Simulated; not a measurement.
Notes on BeFeSb

```
Sb Be Fe
1.0
     3.77673   -0.04665   -0.05959
    -1.92877    3.34599    0.08567
    -0.13402    0.14511    8.71884
Sb Be Fe
2 2 2
Cartesian
  -0.0069 2.3573 2.0362
  1.9327 1.2036 6.6385
  -0.0797 2.5483 6.4895
  1.7089 1.0207 2.0999
  1.6568 3.3270 8.7207
  -0.0481 0.2890 4.1767
```

Method: PBE, no spin polarisation; PAW, plane waves to 420 eV, 6×5×2 (shifted by 0, 0, 0.5 steps) mesh, fermi-dirac occupations (width 0.1 eV), atoms fixed.

(1) Where is the largest force?

(2) What is the formation energy?

(3) Metal or insulator?

(4) What does the stress say?

Origin: a cell with some sites substituted, so it need not be a known compound. Caveats: no spin polarisation, so a magnetic state may lie lower; the k mesh is coarse if the cell is a metal; atoms or cell far from equilibrium.

Results:

(1) The largest is on Sb2: 3.51 eV/Å, components (-0.90, 3.34, 0.55). It makes 163° with the line to a nearest neighbour, Be3 at 2.02 Å, pointing away from it.

(2) 1.43 eV an atom against the elements' usual phases (free molecules for gases, crystals otherwise, with no correction for O₂ or N₂), so at this geometry it isn't bound against them. Relaxing would lower it.

(3) It is a metal on this mesh, though the bands barely overlap, with about 16 states/eV a cell as the mean within 0.25 eV of the Fermi level, mostly Fe d (90 %).

(4) The pressure is 0.6 GPa (compression positive), so with the atoms held at these fractions the cell would first expand; the forces are large, so a full relaxation may end otherwise. The principal stresses -18.9, -0.4, 21.2 GPa differ, so its shape would change too.

Run time: the run behind this (6 atoms in its input) took 16 s of wall time on 2 threads (processor not recorded). The program was a development build.
